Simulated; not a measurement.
## WO3 at a changed volume: ¹⁷O NMR of the central transition

Cell: a diffraction structure from the COD, relaxed with PBE at fixed cell and then changed (volume scaled by 0.95).

Space group P6/mmm (No. 191); a = 7.1743, c = 3.8329 Å, γ = 120.00°.

```csv
site,Wyckoff,site symmetry,x,y,z
W,3f,mmm,0.5000,0.0000,0.0000
O4,3g,mmm,0.5000,0.0000,0.5000
O7,6l,mm2,0.2116,0.4231,0.0000
```

One atom of each set is listed.

Computed with an electronic-structure code: DFT, PBE, plane waves and PAW, scalar-relativistic, 420 eV cutoff, Γ-centred 4×4×6 k-points, Fermi–Dirac smearing 0.02 eV.

¹⁷O has I = 5/2 and Q = -25.58 mb (Pyykkö 2018); at 35.2 T its Larmor frequency is ν₀ = 203.3 MHz. Only the quadrupole interaction is simulated: positions count from each site's isotropic chemical shift, and J coupling is left out, as are shift anisotropy and dipolar coupling, which fast spinning averages.

The O sites: O4 (3 atoms; 2 W at 1.92 Å, angle 180°); O7 (6 atoms; 2 W at 1.86 Å, angle 150°).

Fitted components of the simulated spectrum:

```
component  |C_Q| (MHz)     η
        A        0.795  0.15
        B         2.30  0.03
```

Question: Which site most likely gives which component?

Answer: By the calculation, A is O7, B is O4. At O7 V_zz runs parallel to the line that joins its two neighbours (within 1°). At O4 V_zz points along the line of its two bonds (within 1°).

Without spin–orbit coupling the gradients at and beside W can be off by some per cent, at some sites by more. At this changed cell the PBE pressure is 16 GPa. The atoms aren't relaxed in the changed cell (largest force 0.6 eV/Å).

The run took 18 s of wall time (18 s of CPU time) and 0.5 GiB at its peak, on 1 thread of Arm Neoverse V2 (aarch64; 8 cores open to the job, memory cap 2.5 GiB, no GPU), a shared host with a load of 0.6 a core.
